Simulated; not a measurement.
Ca3P2O8: ⁴³Ca NMR of the central transition

Cell: a COD entry, ions relaxed with PBE at fixed cell.

Space group R-3m:H (No. 166); a = 5.2487, c = 18.6735 Å, γ = 120.00°.

```csv
site,Wyckoff,site symmetry,x,y,z
Ca1,3a,-3m,0.0000,0.0000,0.0000
Ca2,6c,3m,0.0000,0.0000,0.2033
P,6c,3m,0.0000,0.0000,0.4050
O6,6c,3m,0.0000,0.0000,0.3229
O8,18h,.m,0.8387,0.1613,0.4331
```

One atom of each set is listed; the run and its k-mesh use a cell of 13 atoms with edges of 6.92, 6.92, 6.92 Å.

Level of theory: DFT, r2SCAN, plane waves and PAW, scalar-relativistic, 500 eV cutoff, Γ-centred 5×5×5 k-points, Fermi–Dirac smearing 0.02 eV.

⁴³Ca has I = 7/2 and Q = -40.80 mb (Pyykkö 2018); at 23.5 T its Larmor frequency is ν₀ = 67.4 MHz. Only the quadrupole interaction is simulated: positions count from each site's isotropic chemical shift, and J coupling is left out, as are shift anisotropy and dipolar coupling, which fast spinning averages.

(1) What does the ⁴³Ca spectrum (fast magic-angle spinning) show for each site?

## Answers

(1) 

```tsv
site	first shell	C_Q (MHz)	η	P_Q (MHz)	δ_QIS (ppm)	breadth (kHz)
Ca1	6 O at 2.43 Å	4.97	0.00	4.97	-13.9	2.01
Ca2	10 O at 2.23–2.69 Å	4.05	0.00	4.05	-9.22	1.33
```

δ_QIS = −(ν_Q²/30ν₀²)[I(I+1) − 3/4](1 + η²/3) × 10⁶ ppm with ν_Q = 3|C_Q|/[2I(2I−1)]; it falls as 1/B₀² in ppm, and the breadth as 1/B₀ in kHz.

An axis of threefold or higher order runs through Ca1 and Ca2, so V_zz lies along it and η is zero.

The largest force is 0.6 eV/Å, so the atoms aren't at the calculated equilibrium and relaxing them would move these values.

The run took 18 s of wall time (18 s of CPU time) and 1.2 GiB at its peak, on 1 thread of Intel Xeon Platinum 8488C (Sapphire Rapids) (x86_64; 4 cores open to the job, memory cap 2.5 GiB, no GPU), a shared host with a load of 0.3 a core.
